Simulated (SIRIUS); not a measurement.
Runs of SIRIUS 7.10.0 on CuO. Symmetry: P-6m2, No. 187, hexagonal system. Conventional cell: a = 2.836 Å, b = 2.836 Å, c = 2.768 Å, α = 90.00°, β = 90.00°, γ = 120.00°. Cu (site symmetry -6m2) is surrounded by 6 O at 2.14 Å. Around O (site symmetry -6m2) lie 6 Cu at 2.14 Å. Measurements of this composition are mostly on another form, of space group No. 15.

```csv
level,k mesh,gap on the mesh (eV),pressure (GPa)
LDA,9 × 9 × 8,none,-16.9
revPBE,9 × 9 × 8,none,(b)
PW91,9 × 9 × 8,none,-1.6
PBEsol,9 × 9 × 8,none,-9.8
PBE,9 × 9 × 8,none,-1.0
B86bPBE,9 × 9 × 8,none,0.4
BLYP,9 × 9 × 8,none,(c)
PBE,11 × 11 × 10,none,(a)
AM05,9 × 9 × 8,none,-9.7
RPBE,9 × 9 × 8,none,4.8
PBEint,9 × 9 × 8,none,-7.0
```

Alike in all rows: task single point; potentials or basis PseudoDojo 0.4.1 PBE standard (scalar relativistic); no spin polarisation; cell as given; cutoff (eV) 1254; smearing fermi-dirac 0.05 eV.

**Question.** Fill in the values left out.

**Answer.** (a) -0.8; (b) 3.2; (c) 6.6.

Caveats: an odd number of electrons without spin polarisation forces a metal; a magnetic or distorted state may lie lower; the run has no spin polarisation; semilocal functionals often make such compounds metallic where correlation or magnetic order opens a gap, which also shifts bond lengths; the potentials were made for another functional, which shifts forces and pressure (some runs).

A k mesh can miss the band edges.

A gap of «none» marks a metal or a gap under the smearing width.

Not every run made on this cell is shown here.

Run times: 11 timed runs behind this (inputs of 2 atoms) took 51 to 67 s of wall time each (median 51 s), on one thread of Arm Neoverse V1 or Arm Neoverse V2. Of these: PBEint single point, 51 s; PW91 single point, 51 s; PBEsol single point, 51 s; BLYP single point, 51 s; RPBE single point, 52 s; PBE single point (2 runs), 51 to 67 s each. The times give a sense of scale, and aren't a controlled comparison. The hosts were shared with other jobs.
